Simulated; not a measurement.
Density of states of a TlInSb2 cell (elements on a zinc blende lattice, relaxed), per eV and atom, broadened by Gaussian smearing of width 0.1 eV and averaged over bins of 0.3 eV, from 8 eV under the Fermi level at most up to where the solved bands end.

The calculation used an electronic-structure code, DFT r2SCAN, scalar-relativistic, plane waves, PAW.

Settings: cutoff 500 eV, Γ-centred mesh 4×4×3 on the computed 20-atom cell, Gaussian smearing of 0.02 eV; no spin polarisation.

```xyz
20
Lattice="3.2867 3.3635 6.5244 -3.3619 -3.3427 6.5516 9.9452 -6.6921 3.2022" Properties=species:S:1:pos:R:3 pbc="T T T"
In    3.2645   -6.6931    9.7670
In    6.5695   -6.6866    6.4676
In    9.9004   -3.3458    6.4498
In    6.6120   -3.3567    9.7456
In    9.8619   -6.6671    9.7296
Sb    4.9496   -5.0297   11.3634
Sb    8.2485   -5.0205    8.0794
Sb    8.1707   -4.9731   14.6035
Sb    8.2249   -8.3213   11.3764
Sb    1.6082   -1.6439   11.4577
Sb    4.9802   -1.6728    8.1809
Sb    1.6400   -5.0204    8.1911
Sb    4.9732   -5.0259    4.8335
Sb   11.5041   -4.9992   11.3610
Sb    1.6104   -1.6262    4.9355
Tl   13.1839   -3.3079    9.7081
Tl   -0.0684   -3.3204    9.8055
Tl    3.2920   -3.3342    6.5182
Tl    3.2708   -3.3418   13.0478
Tl    3.2587    0.0361    9.7834
```

```csv
E − E_F (eV),total,Sb 5p,In 5p,Tl 6p,Tl 6s
-6.80,0.188,0.060,0.003,0.002,0.103
-6.50,0.545,0.173,0.012,0.013,0.271
-6.20,0.377,0.123,0.014,0.014,0.148
-5.90,0.381,0.135,0.014,0.015,0.092
-5.60,0.488,0.188,0.019,0.019,0.047
-5.30,0.323,0.123,0.015,0.012,0.030
-5.00,0.271,0.102,0.013,0.010,0.025
-4.70,0.176,0.065,0.008,0.006,0.021
-4.40,0.115,0.042,0.006,0.004,0.015
-4.10,0.117,0.043,0.005,0.004,0.013
-3.80,0.116,0.042,0.006,0.004,0.016
-3.50,0.066,0.023,0.003,0.002,0.010
-3.20,0.198,0.105,0.040,0.028,0.005
-2.90,0.773,0.442,0.170,0.122,0.008
-2.60,0.785,0.447,0.147,0.129,0.013
-2.30,0.843,0.506,0.151,0.135,0.012
-2.00,0.990,0.615,0.166,0.160,0.010
-1.70,0.975,0.630,0.144,0.162,0.008
-1.40,0.766,0.519,0.104,0.120,0.003
-1.10,0.708,0.495,0.082,0.108,0.004
-0.80,0.421,0.306,0.045,0.056,0.002
-0.50,0.276,0.209,0.023,0.035,0.001
-0.20,0.092,0.074,0.006,0.009,0.000
0.10,0.035,0.018,0.003,0.004,0.004
0.40,0.109,0.036,0.013,0.011,0.020
0.70,0.095,0.041,0.009,0.008,0.016
1.00,0.318,0.146,0.029,0.025,0.062
1.30,0.565,0.267,0.048,0.041,0.108
```

The columns after the total are the largest Löwdin projections on the valence shells of the potentials, so they needn't add up, and the weight of a shell that a potential lacks goes to other orbitals. The cell has a gap on the mesh of 0.07 eV.

Spin-orbit coupling is left out, which matters for the bands of heavy elements. The gap is read on a mesh, which can miss the band edges, so it can be too wide.

Cost: 2 runs of about 30 core-minutes in all (earlier runs that led there not counted), on Arm Neoverse V1 (shared hosts).